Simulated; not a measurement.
The elements of this relaxed trial crystal are hidden behind letters.

```
lattice vectors (Å)
  -2.0862    2.0862    9.2152
   2.0862   -2.0862    9.2152
   2.0862    2.0862   -9.2152
fractional positions
X 0.6752 0.6752 0.0000
X 0.3248 0.3248 0.0000
Z 0.0000 0.0000 0.0000
Q 0.3974 0.8974 0.5000
Q 0.1026 0.6026 0.5000
Q 0.7500 0.2500 0.5000
```

Theory: DFT PBE, scalar-relativistic, plane waves, PAW. The final run on the 6-atom cell used 420 eV, a Γ-centred 10×10×10 mesh, 0.02 eV smearing and no spin polarisation.

| Property | Result |
| --- | --- |
| Space group | I-4m2 (No. 119) |
| Conventional cell | a = 4.172 Å, c = 18.430 Å |
| Volume per atom | 26.74 Å³ |
| Density | 5.31 g/cm³ |
| Formation energy | −0.341 eV/atom |
| Gap on the 10×10×10 mesh of the 6-atom cell | 1.81 eV |

Energies are uncorrected and count from the elements' standard states at the same level.

Question: X is an s-block element of period 2, Z is a d-block element of period 5 and Q is a p-block element of period 5. Which elements are they?

Answer: X = Be, Z = Cd, Q = Te, so the formula is Be2CdTe3. Density times volume gives a mean mass of 5.31 × 26.74/1.6605 = 85.5 u per atom, and this set has 85.5 u. Among the elements that the hints allow, noble gases aside, only these give it. Around Be lie 4 Te at 2.48–2.50 Å; around Cd lie 4 Te at 2.82 Å; Te on a site of symmetry 2mm is surrounded by 2 Be at 2.48 Å and 2 Cd at 2.82 Å; 1 more site not described.

These runs have no spin–orbit coupling, which can matter for Te. Kohn–Sham gaps at this level usually fall short of measured ones. The missing spin–orbit coupling can work the other way here. Symmetry constrained the relaxation, so the result can be a saddle point. Another cell of the same search, in Cmc2_1, lies 30 meV/atom lower, so this cell isn't the stable form at this level.

Cost: 3 of the runs behind this (PBE cell relaxation; inputs of 6 to 12 atoms) took 2.3 to 5.3 min of wall time each, on one thread of Arm Neoverse V2. Launch command: `dft run input.yaml --threads 1 --pin off --max-ram 2560MiB --backend cpu --events-out ev --progress --plain --runs-dir out`. The hosts were shared, so the times are rough. The program was a development build.
